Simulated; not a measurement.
All numbers below come from DFT PBE, scalar-relativistic, plane waves, PAW. All cells share a 420 eV cutoff and Γ-centred k meshes spaced at most about 0.3 Å⁻¹ (about 0.25 or finer for metals, 2π included). No spin polarisation in the final relaxations.

All energies are static (0 K, no zero-point motion).

Compare these two cells of SrAl3, each relaxed at this level.

A.

```yaml
crystal:
  lattice:
    - [6.14924, 0.00000, 0.00000]
    - [-3.07462, 5.32539, 0.00000]
    - [0.00000, 0.00000, 2.94300]
  atoms:
    - { symbol: Sr, position: [0.00000, 0.00000, 0.50000] }
    - { symbol: Al, position: [0.50000, 0.00000, 0.50000] }
    - { symbol: Al, position: [0.00000, 0.50000, 0.50000] }
    - { symbol: Al, position: [0.50000, 0.50000, 0.50000] }
```

B.

```yaml
crystal:
  lattice:
    - [0.00000, 3.55836, 3.55836]
    - [3.55836, 0.00000, 3.55836]
    - [3.55836, 3.55836, 0.00000]
  atoms:
    - { symbol: Sr, position: [0.00000, 0.00000, 0.00000] }
    - { symbol: Al, position: [0.25000, 0.25000, 0.25000] }
    - { symbol: Al, position: [0.75000, 0.75000, 0.75000] }
    - { symbol: Al, position: [0.50000, 0.50000, 0.50000] }
```

Question: Which form is favoured at zero pressure, and by what margin per atom?

Answer: B is lower, by 0.32 eV/atom. A has space group P6/mmm (No. 191), 24.1 Å³/atom and no gap on its mesh; B has the BiF3 (D0_3) type, space group Fm-3m (No. 225), 22.5 Å³/atom and no gap. Counting all near atoms (those within 1.25 times the shortest distance at each site; a plus sign parts nearer from farther groups), A has Sr 8, Al 8 and B has Sr 8+6, Al 8+6. The denser one is the lower, and pressure would at first widen the difference. Even the lower one lies +0.09 eV/atom against the reference forms of the elements (uncorrected), so neither is stable at this level. In A, Sr has 2 Sr at 2.94 Å and 6 Al at 3.07 Å; Al has 6 Al at 2.94–3.07 Å and 2 Sr at 3.07 Å. In B, Sr has 8 Al at 3.08 Å and 6 Al at 3.56 Å; Al on a site of symmetry -43m is surrounded by 4 Al at 3.08 Å, 4 Sr at 3.08 Å and 6 Al at 3.56 Å; around Al on a site of symmetry m-3m lie 8 Al at 3.08 Å and 6 Sr at 3.56 Å. Both come from invented guesses. A third cell relaxed alike, in Pm-3m, lies 80 meV/atom below the lower of the two.

Cells relaxed within their symmetry can be saddle points.

Timing: 3 of the runs behind this (PBE cell relaxation; inputs of 4 atoms) took 16 to 64 s of wall time each, on one thread of Intel Xeon at 2.8 GHz (Skylake/Cascade Lake). Launch command: `dft run input.yaml --threads 1 --pin off --max-ram 2560MiB --backend cpu --events-out ev --progress --plain --runs-dir out`. The hosts were shared, so the times are rough. The program was a development build.
